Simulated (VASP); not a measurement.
# CoSi2 in VASP: settings compared

Aim: see how the results for CoSi2 move with the level of theory and the settings. Levels: LDA, PBE. Tasks: relaxation of the atoms.

Everything below comes from runs of VASP 6.6.1. Logs are shortened: lines on timing, memory, paths and dates and some standing lists are left out, and cuts for length are marked.

## Step 1: The structure

The cell holds a slab with vacuum, 6 atoms: a = 3.840 Å, b = 3.840 Å, c = 17.632 Å, α = 90.00°, β = 90.00°, γ = 120.00°.

The cell was built by a generator and needn't be a form met in nature.

## Step 2: Relaxation of the atoms, LDA

INCAR reads:

```
SYSTEM = CoSi2
PREC = Accurate
ENCUT = 520
EDIFF = 1E-6
ISMEAR = 1
SIGMA = 0.1
LREAL = .False.
LASPH = .True.
NELM = 150
ALGO = Normal
ISIF = 2
LWAVE = .False.
LCHARG = .False.
GGA = CA
IBRION = 2
NSW = 40
EDIFFG = -0.02
```

KPOINTS reads:

```
Automatic mesh
0
Gamma
  13 13 1
  0 0 0
```

POSCAR reads:

```
CoSi2
1.0
    3.8402969286      0.0000000000      0.0000000000
   -1.9201484643      3.3257946983      0.0000000000
    0.0000000000      0.0000000000     17.6320000000
Si Co
4 2
Direct
    0.6666666667      0.3333333333      0.3686479129
    0.3333333333      0.6666666667      0.4562159710
    0.0000000000      0.0000000000      0.5437840290
    0.6666666667      0.3333333333      0.6313520871
    0.0000000000      0.0000000000      0.4124319419
    0.3333333333      0.6666666667      0.5875680581
```

Potentials or basis: VASP PAW LDA potentials, release 64 (Si, Co).

Started as:

```
> cat potpaw_LDA.64/Si/POTCAR potpaw_LDA.64/Co/POTCAR > POTCAR
> mpirun -np 1 vasp_std > vasp.out
```

OUTCAR:

```text
SYSTEM = CoSi2
   PREC = Accurate
   ENCUT = 520
   EDIFF = 1E-6
   ISMEAR = 1
   LREAL = .False.
   LASPH = .True.
   NELM = 150
   ISIF = 2
   GGA = CA
   IBRION = 2
   NSW = 40
   EDIFFG = -0.02

 ion  position               nearest neighbor table
   1  0.667  0.333  0.369-   5 2.35   5 2.35   5 2.35   2 2.70   2 2.70   2 2.70
   2  0.333  0.667  0.456-   6 2.32   5 2.35   5 2.35   5 2.35   3 2.70   3 2.70   3 2.70   1 2.70
                             1 2.70   1 2.70
   3  0.000  0.000  0.544-   5 2.32   6 2.35   6 2.35   6 2.35   2 2.70   2 2.70   2 2.70   4 2.70
                             4 2.70   4 2.70
   4  0.667  0.333  0.631-   6 2.35   6 2.35   6 2.35   3 2.70   3 2.70   3 2.70
   5  0.000  0.000  0.412-   3 2.32   1 2.35   1 2.35   1 2.35   2 2.35   2 2.35   2 2.35
   6  0.333  0.667  0.588-   2 2.32   4 2.35   4 2.35   3 2.35   4 2.35   3 2.35   3 2.35

  LATTYP: Found a hexagonal cell.
 ALAT       =     3.8402969286
 C/A-ratio  =     4.5913116428

  Lattice vectors:

 A1 = (   3.8402969286,   0.0000000000,   0.0000000000)
 A2 = (  -1.9201484643,   3.3257946983,   0.0000000000)
 A3 = (   0.0000000000,   0.0000000000,  17.6320000000)

Analysis of symmetry for initial positions (statically):
=====================================================================
 Subroutine PRICEL returns:
 Original cell was already a primitive cell.

 Routine SETGRP: Setting up the symmetry group for a
 hexagonal supercell.

 Subroutine GETGRP returns: Found 12 space group operations
 (whereof  6 operations were pure point group operations)
 out of a pool of 24 trial point group operations.

The static configuration has the point symmetry C_3v.
 The point group associated with its full space group is D_3d.

Analysis of symmetry for dynamics (positions and initial velocities):
=====================================================================
 Subroutine PRICEL returns:
 Original cell was already a primitive cell.

 Routine SETGRP: Setting up the symmetry group for a
 hexagonal supercell.

 Subroutine GETGRP returns: Found 12 space group operations
 (whereof  6 operations were pure point group operations)
 out of a pool of 24 trial point group operations.

The dynamic configuration has the point symmetry C_3v.
 The point group associated with its full space group is D_3d.

 Subroutine INISYM returns: Found 12 space group operations
 (whereof  6 operations are pure point group operations),
 and found     1 'primitive' translations

----------------------------------------------------------------------------------------

                                     Primitive cell

  volume of cell :     225.1966

  direct lattice vectors                    reciprocal lattice vectors
     3.840296929  0.000000000  0.000000000     0.260396531  0.150340008  0.000000000
    -1.920148464  3.325794698  0.000000000     0.000000000  0.300680015  0.000000000
     0.000000000  0.000000000 17.632000000     0.000000000  0.000000000  0.056715064

  length of vectors
     3.840296929  3.840296929 17.632000000     0.300680015  0.300680015  0.056715064

  position of ions in fractional coordinates (direct lattice)
     0.666666667  0.333333333  0.368647913
     0.333333333  0.666666667  0.456215971
     0.000000000  0.000000000  0.543784029
     0.666666667  0.333333333  0.631352087
     0.000000000  0.000000000  0.412431942
     0.333333333  0.666666667  0.587568058

  ion indices of the primitive-cell ions
   primitive index   ion index
                 1           1
                 2           2
                 3           3
                 4           4
                 5           5
                 6           6

----------------------------------------------------------------------------------------

 KPOINTS: Automatic mesh

Automatic generation of k-mesh.
 Grid dimensions read from file:
 generate k-points for:   13   13    1

 Generating k-lattice:

  Cartesian coordinates                     Fractional coordinates (reciprocal lattice)
     0.020030502  0.011564616  0.000000000     0.076923077  0.000000000  0.000000000
     0.000000000  0.023129232  0.000000000     0.000000000  0.076923077  0.000000000
     0.000000000  0.000000000  0.056715064     0.000000000  0.000000000  1.000000000

  Length of vectors
     0.023129232  0.023129232  0.056715064

  Shift w.r.t. Gamma in fractional coordinates (k-lattice)
     0.000000000  0.000000000  0.000000000

 Subroutine IBZKPT returns following result:
 ===========================================

 Found     21 irreducible k-points:

 Following reciprocal coordinates:
            Coordinates               Weight
  0.000000  0.000000  0.000000      1.000000
  0.076923  0.000000  0.000000      6.000000
  0.153846  0.000000  0.000000      6.000000
  0.230769  0.000000  0.000000      6.000000
  0.307692  0.000000  0.000000      6.000000
  0.384615  0.000000  0.000000      6.000000
[... 13 lines left out ...]
  0.384615  0.230769  0.000000      6.000000
  0.307692  0.307692  0.000000      6.000000
   k-points           NKPTS =     21   k-points in BZ     NKDIM =     21   number of bands    NBANDS=     21
   number of dos      NEDOS =    301   number of ions     NIONS =      6
   total plane-waves  NPLWV = 126000
   dimension x,y,z NGX =    30 NGY =   30 NGZ =  140
   dimension x,y,z NGXF=    60 NGYF=   60 NGZF=  280
   ions per type =               4   2
   NGX,Y,Z   is equivalent  to a cutoff of  12.99, 12.99, 13.20 a.u.
   NGXF,Y,Z  is equivalent  to a cutoff of  25.97, 25.97, 26.40 a.u.
 SYSTEM =  CoSi2
   PREC   = accura    normal or accurate (medium, high low for compatibility)
   ISTART =      0    job   : 0-new  1-cont  2-samecut
   ICHARG =      2    charge: 1-file 2-atom 10-const
   ISPIN  =      1    spin polarized calculation?
   LNONCOLLINEAR =      F non collinear calculations
   LSORBIT =      F    spin-orbit coupling
   LASPH  =      T    aspherical Exc in radial PAW
   ENCUT  =  520.0 eV  38.22 Ry    6.18 a.u.   7.14  7.14 32.78*2*pi/ulx,y,z
   NELM   =    150;   NELMIN=  2; NELMDL= -5     # of ELM steps
   EDIFF  = 0.1E-05   stopping-criterion for ELM
   LREAL  =      F    real-space projection
   EDIFFG = -.2E-01   stopping-criterion for IOM
   NSW    =     40    number of steps for IOM
   IBRION =      2    ionic relax: 0-MD 1-quasi-New 2-CG
   NFREE  =      1    steps in history (QN), initial steepest desc. (CG)
   ISIF   =      2    stress and relaxation
   ISYM   =      2    0-nonsym 1-usesym 2-fastsym
   POTIM  = 0.5000    time-step for ionic-motion
   TEBEG  =    0.0;   TEEND  =   0.0 temperature during run
   PSTRESS=    0.0 pullay stress
   NELECT =      34.0000    total number of electrons
   NUPDOWN=      -1.0000    fix difference up-down
   EMIN   =  10.00;   EMAX   =-10.00  energy-range for DOS
   EFERMI =   0.00;   METHOD = LEGACY
   ISMEAR =     1;   SIGMA  =   0.10  broadening in eV -4-tet -1-fermi 0-gaus
   EFERMI_NEDOS =   21; number of points for ismear=-14 and -15
   IALGO  =     38    algorithm
   IMIX   =      4    mixing-type and parameters
     AMIX     =   0.40;   BMIX     =  1.00
     AMIX_MAG =   1.60;   BMIX_MAG =  1.00
  volume/ion in A,a.u.               =      37.53       253.28
  Fermi-wavevector in a.u.,A,eV,Ry     =   0.871727  1.647325 10.339177  0.759908
  Thomas-Fermi vector in A             =   1.990876
   LORBIT       =      0    0 simple, 1 ext, 2 COOP (PROOUT), +10 PAW based schemes
   GGA     = CA    functional components
   LHFCALC =     F    Hartree Fock is set to
   AEXX    =    0.0000 exact exchange contribution
   IVDW    =     0    specifies the selected vdW correction
   LEPSILON=     F    determine dielectric tensor
   LRPA    =     F    only Hartree local field effects (RPA)
 conjugate gradient relaxation of ions
 non-spin polarized calculation
 Methfessel and Paxton  Order N= 1 SIGMA  =   0.10
  energy-cutoff  :      520.00
  volume of cell :      225.20
 maximum number of plane-waves:      6105
 NGX is ok and might be reduce to    30
   NGX = 15   NGY = 15   NGZ = 65

--------------------------------------- Ionic step        1  -------------------------------------------

 number of electron      33.9999994 magnetization

 Free energy of the ion-electron system (eV)
  ---------------------------------------------------
  ext. energy  EPLUGINS =         0.00000000
  ---------------------------------------------------
  free energy    TOTEN  =       -40.75181747 eV

  energy without entropy =      -40.74402311  energy(sigma->0) =      -40.74921935

------------------------ aborting loop because EDIFF is reached ----------------------------------------

  FORCE on cell =-STRESS in cart. coord.  units (eV):
  Direction    XX          YY          ZZ          XY          YZ          ZX
  --------------------------------------------------------------------------------------
  -------------------------------------------------------------------------------------
  Total       -9.1996748     -9.1996748     -4.9087544      0.0000000     -0.0000000      0.0000000
  in kB      -65.4517466    -65.4517466    -34.9236854      0.0000000     -0.0000000      0.0000000
  external PRESSURE =     -55.2757262 kB  Pullay stress =       0.0000000 kB
[... 265 lines left out ...]
  energy  without entropy=      -41.0090587751  energy(sigma->0) =      -41.00953735

--------------------------------------- Ionic step        8  -------------------------------------------

 number of electron      33.9999992 magnetization

 Free energy of the ion-electron system (eV)
  ---------------------------------------------------
  ext. energy  EPLUGINS =         0.00000000
  ---------------------------------------------------
  free energy    TOTEN  =       -41.00991944 eV

  energy without entropy =      -41.00944777  energy(sigma->0) =      -41.00976222

 E-fermi :  -0.1558     XC(G=0):  -5.0982

 val. band max:       -0.1879870364   @ k =   0.0769   0.0769   0.0000
 cond. band min:      -0.1394755832   @ k =   0.4615   0.0769   0.0000
 fundamental gap:      0.0485114532
 Fermi energy:        -0.1557556447

 k-point     1 :       0.0000    0.0000    0.0000
  band No.  band energies     occupation
      1     -12.6047      2.00000
      2     -10.5650      2.00000
      3      -6.8193      2.00000
      4      -4.0537      2.00000
      5      -4.0537      2.00000
      6      -3.8315      2.00000
[... 526 lines left out ...]
  FREE ENERGIE OF THE ION-ELECTRON SYSTEM (eV)
  ---------------------------------------------------
  free  energy   TOTEN  =       -41.0099194436 eV

  energy  without entropy=      -41.0094477698  energy(sigma->0) =      -41.00976222

 reached required accuracy - stopping structural energy minimisation
```

Wall time 9.2 min (1 thread of Intel Xeon Platinum 8259CL at 2.50GHz (Skylake/Cascade Lake), shared host); peak memory 0.33 GiB.

Results:

| Property | Result |
| --- | --- |
| Free energy | -41.0099 eV |
| Energy gained by relaxing | 43.0 meV/atom |
| Ionic steps | 8 |
| Largest force after relaxing | 0.018 eV/Å |
| Band gap on the k mesh | none (metal or under the smearing width) |

Forces on the atoms (eV/Å):
```
Si   0.000  0.000 -0.002
Si   0.000  0.000  0.003
Si   0.000  0.000 -0.003
Si   0.000  0.000  0.002
Co   0.000  0.000  0.018
Co   0.000  0.000 -0.018
```

Step by step:
```
step  energy change (eV)  largest force (eV/Å)  pressure (GPa)
   1              0.0000                1.1751           -5.53
   2             -0.1175                0.8575           -5.09
   3             -0.1943                0.6468           -4.43
   4             -0.1966                0.7386           -4.29
   5             -0.2505                0.2909           -3.54
   6             -0.2580                0.0273           -3.14
   7             -0.2580                0.0390           -3.05
   8             -0.2581                0.0181           -3.17
```

Final structure:
```yaml
crystal:
  lattice:
    - [3.84030, 0.00000, 0.00000]
    - [-1.92015, 3.32579, 0.00000]
    - [0.00000, 0.00000, 17.63200]
  atoms:
    - { symbol: Si, position: [0.66667, 0.33333, 0.38026] }
    - { symbol: Si, position: [0.33333, 0.66667, 0.45654] }
    - { symbol: Si, position: [0.00000, 0.00000, 0.54346] }
    - { symbol: Si, position: [0.66667, 0.33333, 0.61974] }
    - { symbol: Co, position: [0.00000, 0.00000, 0.41520] }
    - { symbol: Co, position: [0.33333, 0.66667, 0.58480] }
```

## Step 3: Relaxation of the atoms, PBE

INCAR reads:

```
ALGO = Normal
EDIFF = 1E-7
EDIFFG = -0.01
ENCUT = 520
GGA = PE
IBRION = 2
ISIF = 2
ISMEAR = 1
LASPH = T
LCHARG = F
LREAL = F
LWAVE = F
NELM = 100
NSW = 60
PREC = Accurate
SIGMA = 0.1
```

KPOINTS reads:

```
k-points
0
Gamma
  13 13 1
```

POSCAR is that of step 2.

Potentials or basis: VASP PAW PBE potentials, release 64 (Si, Co).

Started as:

```
> cat potpaw_PBE.64/Si/POTCAR potpaw_PBE.64/Co/POTCAR > POTCAR
> mpirun -np 1 vasp_std > vasp.out
```

OUTCAR:

```text
EDIFF = 1E-7
   EDIFFG = -0.01
   ENCUT = 520
   GGA = PE
   IBRION = 2
   ISIF = 2
   ISMEAR = 1
   LASPH = T
   LREAL = F
   NELM = 100
   NSW = 60
   PREC = Accurate

 ion  position               nearest neighbor table
   1  0.667  0.333  0.369-   5 2.35   5 2.35   5 2.35   2 2.70   2 2.70   2 2.70
   2  0.333  0.667  0.456-   6 2.32   5 2.35   5 2.35   5 2.35   3 2.70   3 2.70   3 2.70   1 2.70
                             1 2.70   1 2.70
   3  0.000  0.000  0.544-   5 2.32   6 2.35   6 2.35   6 2.35   2 2.70   2 2.70   2 2.70   4 2.70
                             4 2.70   4 2.70
   4  0.667  0.333  0.631-   6 2.35   6 2.35   6 2.35   3 2.70   3 2.70   3 2.70
   5  0.000  0.000  0.412-   3 2.32   1 2.35   1 2.35   1 2.35   2 2.35   2 2.35   2 2.35
   6  0.333  0.667  0.588-   2 2.32   4 2.35   4 2.35   3 2.35   4 2.35   3 2.35   3 2.35

  LATTYP: Found a hexagonal cell.
 ALAT       =     3.8402969286
 C/A-ratio  =     4.5913116428

  Lattice vectors:

 A1 = (   3.8402969286,   0.0000000000,   0.0000000000)
 A2 = (  -1.9201484643,   3.3257946983,   0.0000000000)
 A3 = (   0.0000000000,   0.0000000000,  17.6320000000)

Analysis of symmetry for initial positions (statically):
=====================================================================
 Subroutine PRICEL returns:
 Original cell was already a primitive cell.

 Routine SETGRP: Setting up the symmetry group for a
 hexagonal supercell.

 Subroutine GETGRP returns: Found 12 space group operations
 (whereof  6 operations were pure point group operations)
 out of a pool of 24 trial point group operations.
[... 179 lines left out ...]
  -------------------------------------------------------------------------------------
  Total       -4.9732003     -4.9732003     -2.3821038      0.0000000      0.0000000      0.0000000
  in kB      -35.3821904    -35.3821904    -16.9476486      0.0000000      0.0000000      0.0000000
  external PRESSURE =     -29.2373432 kB  Pullay stress =       0.0000000 kB
[... 67 lines left out ...]
--------------------------------------- Ionic step        3  -------------------------------------------

 number of electron      33.9999991 magnetization

 E-fermi :   0.0119     XC(G=0):  -5.1080

 val. band max:       -0.0120341693   @ k =   0.4615   0.0769   0.0000
 cond. band min:       0.1016095265   @ k =   0.0769   0.0769   0.0000
 fundamental gap:      0.1136436958
 Fermi energy:         0.0118694586

 k-point     1 :       0.0000    0.0000    0.0000
  band No.  band energies     occupation
      1     -12.0821      2.00000
      2     -10.1826      2.00000
      3      -6.7217      2.00000
      4      -3.5245      2.00000
      5      -3.5245      2.00000
      6      -3.3065      2.00000
[... 652 lines left out ...]
--------------------------------------- Ionic step        7  -------------------------------------------

 number of electron      33.9999992 magnetization

 Free energy of the ion-electron system (eV)
  ---------------------------------------------------
  ext. energy  EPLUGINS =         0.00000000
  ---------------------------------------------------
  free energy    TOTEN  =       -36.37194757 eV

  energy without entropy =      -36.37581176  energy(sigma->0) =      -36.37323564

 E-fermi :  -0.0011     XC(G=0):  -5.0817

 val. band max:       -0.0453945551   @ k =   0.3846   0.2308   0.0000
 cond. band min:       0.0076598604   @ k =   0.4615   0.0769   0.0000
 fundamental gap:      0.0530544154
 Fermi energy:        -0.0010768276

 k-point     1 :       0.0000    0.0000    0.0000
  band No.  band energies     occupation
      1     -12.2809      2.00000
      2     -10.2910      2.00000
      3      -6.7066      2.00000
      4      -3.6915      2.00000
      5      -3.6915      2.00000
      6      -3.4619      2.00000
[... 526 lines left out ...]
  FREE ENERGIE OF THE ION-ELECTRON SYSTEM (eV)
  ---------------------------------------------------
  free  energy   TOTEN  =       -36.3719475747 eV

  energy  without entropy=      -36.3758117635  energy(sigma->0) =      -36.37323564

 reached required accuracy - stopping structural energy minimisation
```

Run time: 6.6 min. Hardware: 1 thread of Intel Xeon 6975P-C (Granite Rapids), shared host; peak memory 0.41 GiB.

Results:

```
Free energy                  : -36.3719 eV
Energy gained by relaxing    : 20.9 meV/atom
Ionic steps                  : 7
Largest force after relaxing : 0.006 eV/Å
Band gap on the k mesh       : none (metal or under the smearing width)
```

Forces in eV/Å, atoms in the order of the input:
```
Si   0.000  0.000 -0.002
Si   0.000  0.000 -0.006
Si   0.000  0.000  0.006
Si   0.000  0.000  0.002
Co   0.000  0.000  0.000
Co   0.000  0.000  0.000
```

The path:
```
step  energy change (eV)  largest force (eV/Å)  pressure (GPa)
   1              0.0000                0.8302           -2.92
   2             -0.0664                0.5712           -2.74
   3             -0.0881                0.4046           -2.53
   4             -0.1099                0.2878           -2.17
   5             -0.1249                0.0587           -1.52
   6             -0.1252                0.0162           -1.54
   7             -0.1253                0.0057           -1.53
```

Final structure:
```
Si Co
1.0
     3.84030    0.00000    0.00000
    -1.92015    3.32579    0.00000
     0.00000    0.00000   17.63200
Si Co
4 2
Direct
  0.66667 0.33333 0.37655
  0.33333 0.66667 0.45634
  0.00000 0.00000 0.54366
  0.66667 0.33333 0.62345
  0.00000 0.00000 0.41301
  0.33333 0.66667 0.58699
```

Levels at points of the mesh, in eV from the Fermi level:
| k point | band 13 | band 14 | band 15 | band 16 | band 17 | band 18 | band 19 | band 20 | band 21 |
| --- | --- | --- | --- | --- | --- | --- | --- | --- | --- |
| (0.00, 0.00, 0.00) | -1.34 | -0.83 | 0.89 | 0.89 | 2.17 | 2.46 | 2.59 | 2.67 | 2.67 |
